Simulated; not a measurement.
Computed with DFT PBE, scalar-relativistic, plane waves, PAW. Settings: cutoff 420 eV, Γ-centred meshes spaced at most about 0.3 Å⁻¹, and about 0.25 Å⁻¹ or finer for metals (2π included), Gaussian smearing. Spin is collinear in cells that carry moments; the others ran without spin or lost their moments.

Temperature and zero-point effects are left out.

Two forms of MnAuC6N6 were relaxed alike.

1. (parallel moments up to 1.6 μB)

```cif
data_structure
_symmetry_space_group_name_H-M 'Fm-3m'
_symmetry_Int_Tables_number 225
_cell_length_a 10.6182
_cell_length_b 10.6182
_cell_length_c 10.6182
_cell_angle_alpha 90.000
_cell_angle_beta 90.000
_cell_angle_gamma 90.000
_cell_volume 1197.17
loop_
_atom_site_label
_atom_site_type_symbol
_atom_site_symmetry_multiplicity
_atom_site_Wyckoff_symbol
_atom_site_fract_x
_atom_site_fract_y
_atom_site_fract_z
_atom_site_occupancy
Mn1 Mn 4 a 0.00000 0.00000 0.00000 1
C1 C 24 e 0.18479 0.00000 0.00000 1
Au1 Au 4 b 0.50000 0.00000 0.00000 1
N1 N 24 e 0.29466 0.00000 0.00000 1
```

2. (no moments)

```cif
data_structure
_symmetry_space_group_name_H-M 'Fm-3m'
_symmetry_Int_Tables_number 225
_cell_length_a 10.2967
_cell_length_b 10.2967
_cell_length_c 10.2967
_cell_angle_alpha 90.000
_cell_angle_beta 90.000
_cell_angle_gamma 90.000
_cell_volume 1091.67
loop_
_atom_site_label
_atom_site_type_symbol
_atom_site_symmetry_multiplicity
_atom_site_Wyckoff_symbol
_atom_site_fract_x
_atom_site_fract_y
_atom_site_fract_z
_atom_site_occupancy
Mn1 Mn 4 b 0.50000 0.00000 0.00000 1
C1 C 24 e 0.20076 0.00000 0.00000 1
Au1 Au 4 a 0.00000 0.00000 0.00000 1
N1 N 24 e 0.31386 0.00000 0.00000 1
```

Question: Which arrangement of the elements on these sites is preferred, and by what margin?

Answer: Cell 2 is lower, by 31 meV/atom. The two share one framework of sites and differ in which element sits where. Cell 1 has space group Fm-3m (No. 225), 21.4 Å³/atom and no gap on its mesh; cell 2 has space group Fm-3m (No. 225), 19.5 Å³/atom and no gap. The shortest distance is 1.17 Å (C–N) in cell 1 and 1.16 Å (C–N) in cell 2. Their magnetic states differ too. The denser one is the lower, and pressure would at first widen the difference. Even the lower one lies +0.67 eV/atom against the reference forms of the elements (uncorrected), so neither is stable at this level. In cell 1, around Mn lie 6 C at 1.96 Å; around C lie 1 N at 1.17 Å and 1 Mn at 1.96 Å; Au is surrounded by 6 N at 2.18 Å; N is surrounded by 1 C at 1.17 Å and 1 Au at 2.18 Å. In cell 2, Mn is surrounded by 6 N at 1.92 Å; C has 1 N at 1.16 Å and 1 Au at 2.07 Å; Au is surrounded by 6 C at 2.07 Å; N has 1 C at 1.16 Å and 1 Mn at 1.92 Å. Both come from invented guesses.

Spin–orbit coupling, which can matter for Au, is left out. The magnetic state reached may not be the lowest. Cells relaxed within their symmetry can be saddle points.
